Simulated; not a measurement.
## CsTaS2: rattling a relaxed structure

The structure comes from a generated guess, relaxed at this level; another structure or a mixture of phases may lie lower.

Level of theory: DFT PBE, scalar-relativistic, plane waves, PAW. Plane waves to 420 eV, a k mesh through Γ of 12×12×6 on the computed 4-atom cell and Gaussian smearing (0.10 eV); no spin polarisation.

The cell below (4 atoms, space group P-3m1 (No. 164)) is relaxed within its symmetry.

```
Cs Ta S
1.0
     3.61560    0.00000    0.00000
    -1.80780    3.13120    0.00000
     0.00000    0.00000    8.23583
Cs Ta S
1 1 2
Direct
  0.00000 0.00000 0.50000
  0.00000 0.00000 0.00000
  0.66667 0.33333 0.17550
  0.33333 0.66667 0.82450
```

For the test a repeat of it with 8 atoms (edges 3.62, 6.26, 8.24 Å) was strained at random (σ = 1.5 % a component), the atoms were moved at random (σ = 0.15 Å), and all was relaxed again on a coarse 6×4×4 mesh (in the run’s order of axes) with 0.20 eV smearing, with no symmetry imposed.

These runs have no spin–orbit coupling, which can matter for Ta.

Question: What happens?

Answer: It doesn't return. The energy falls by 99 meV/atom on that mesh, the volume changes by 3.4 %, and the end has space group P2_1/m (No. 11) at a loose tolerance. Relaxed again on an 8×10×6 mesh with 0.10 eV smearing, the new structure lies 97 meV/atom below the first (mesh in the axes of the run's cell; the cell below is made exact in the group named). Space group P2_1/m (No. 11), monoclinic, a = 6.138 Å, b = 3.626 Å, c = 9.178 Å, β = 109.4°. Cs has 3 S at 3.14–3.24 Å, 6 Cs at 3.63–3.81 Å, 2 S at 3.77 Å, 1 S at 4.04 Å and 3 Ta at 4.20–4.42 Å; Ta has 6 S at 2.48–2.66 Å, 2 Ta at 3.01 Å, 2 Ta at 3.63 Å, 1 S at 3.85 Å, 2 Ta at 4.16 Å, 3 Cs at 4.20–4.42 Å and 4 S at 4.39–4.50 Å; S on its first site is surrounded by 3 Ta at 2.48–2.54 Å, 1 Cs at 3.24 Å, 7 S at 3.52–3.68 Å and 2 Cs at 3.77 Å; around S on its second site lie 3 Ta at 2.56–2.66 Å and 2 Cs at 3.14 Å.

```cif
data_structure
_symmetry_space_group_name_H-M 'P 1'
_symmetry_Int_Tables_number 1
_cell_length_a 6.1378
_cell_length_b 3.6255
_cell_length_c 9.1780
_cell_angle_alpha 90.000
_cell_angle_beta 109.401
_cell_angle_gamma 90.000
_cell_volume 192.64
loop_
_atom_site_label
_atom_site_type_symbol
_atom_site_fract_x
_atom_site_fract_y
_atom_site_fract_z
_atom_site_occupancy
Cs1 Cs 0.78748 0.75000 0.07660 1
Cs2 Cs 0.21252 0.25000 0.92340 1
Ta1 Ta 0.70111 0.75000 0.51157 1
Ta2 Ta 0.29889 0.25000 0.48843 1
S1 S 0.67804 0.25000 0.69906 1
S2 S 0.15917 0.75000 0.63435 1
S3 S 0.32196 0.75000 0.30094 1
S4 S 0.84083 0.25000 0.36565 1
```

Wall time of the runs, where recorded: PBE single point (8 atoms), 9.2 s; PBE cell relaxation (3 runs, 4 to 8 atoms), 31 s to 5.9 min each. They ran on one thread of Intel Xeon 6975P-C (Granite Rapids). Launch command: `dft run input.yaml --threads 1 --pin off --max-ram 2560MiB --backend cpu --events-out ev --progress --plain --runs-dir out`. Each time covers all that its run computed. The hosts were shared, so the times are rough. The program was a development build.
